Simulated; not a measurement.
Level of theory: DFT PBE, scalar-relativistic, plane waves, PAW. All cells share a 420 eV cutoff and Γ-centred k meshes spaced at most about 0.3 Å⁻¹ (about 0.25 or finer for metals, 2π included). No spin polarisation.

Temperature and zero-point effects are left out.

Compare these two cells of SiB5, each relaxed at this level.

1.

```
Si B
1.0
     5.04949   -2.42400    0.00000
     5.04949    2.42400    0.00000
    -3.00415    0.00000    4.72823
Si B
2 10
Direct
  0.00129 0.00129 0.29668
  0.99871 0.99871 0.70332
  0.37722 0.02462 0.06675
  0.62277 0.97538 0.93325
  0.97538 0.62277 0.93325
  0.02462 0.37722 0.06675
  0.76658 0.76658 0.63844
  0.23342 0.23342 0.36156
  0.46930 0.83182 0.30503
  0.83182 0.46930 0.30503
  0.16818 0.53070 0.69497
  0.53070 0.16818 0.69497
```

2.

```
Si B
1.0
     2.87367    0.00000    0.00000
    -1.43683    2.48867    0.00000
     0.00000    0.00000    6.52111
Si B
1 5
Direct
  0.00000 0.00000 0.00000
  0.66667 0.33333 0.24873
  0.00000 0.00000 0.35005
  0.66667 0.33333 0.50000
  0.00000 0.00000 0.64995
  0.66667 0.33333 0.75127
```

Question: Which is lower in energy, and by how much?

Answer: Cell 1 is lower, by 117 meV/atom. Cell 1 has space group C2/m (No. 12), 9.6 Å³/atom and no gap on its mesh; cell 2 has space group P-6m2 (No. 187), 7.8 Å³/atom and no gap. Counting B atoms around Si (those within 1.25 times the shortest such distance or 1.15 times the sum of covalent radii, 1.27 where that leaves under three), cell 1 has Si 5 and cell 2 has Si 8. Cell 1 holds Si–Si pairs (shortest 2.29 Å) and B–B nets (shortest 1.69 Å); cell 2 holds B–B nets (shortest 1.64 Å). The lower one is the more open, so pressure narrows the difference. Even the lower one lies +0.33 eV/atom against the reference forms of the elements (uncorrected), so neither is stable at this level. In cell 1, Si is surrounded by 5 B at 2.14–2.17 Å and 1 Si at 2.29 Å; B on a site of symmetry 1 has 4 B at 1.69–1.80 Å and 1 Si at 2.14 Å; B on a site of symmetry m is surrounded by 6 B at 1.70–1.81 Å and 1 Si at 2.17 Å; 1 more site not described. In cell 2, around Si lie 8 B at 2.28–2.32 Å and 6 Si at 2.87 Å; B on a site of symmetry 3m has 1 B at 1.64 Å, 3 B at 1.79 Å and 3 Si at 2.32 Å; around B on a second site of symmetry 3m lie 3 B at 1.79 Å, 4 B at 1.93–1.96 Å and 1 Si at 2.28 Å; 1 more site not described. Both come from invented guesses. The lowest form computed isn't among them: it has space group C2/m (No. 12), 9.0 Å³/atom and lies 212 meV/atom below the best shown.

Cells relaxed within their symmetry can be saddle points. Some candidate types were left out of the draw beforehand, so a known form may be missing.
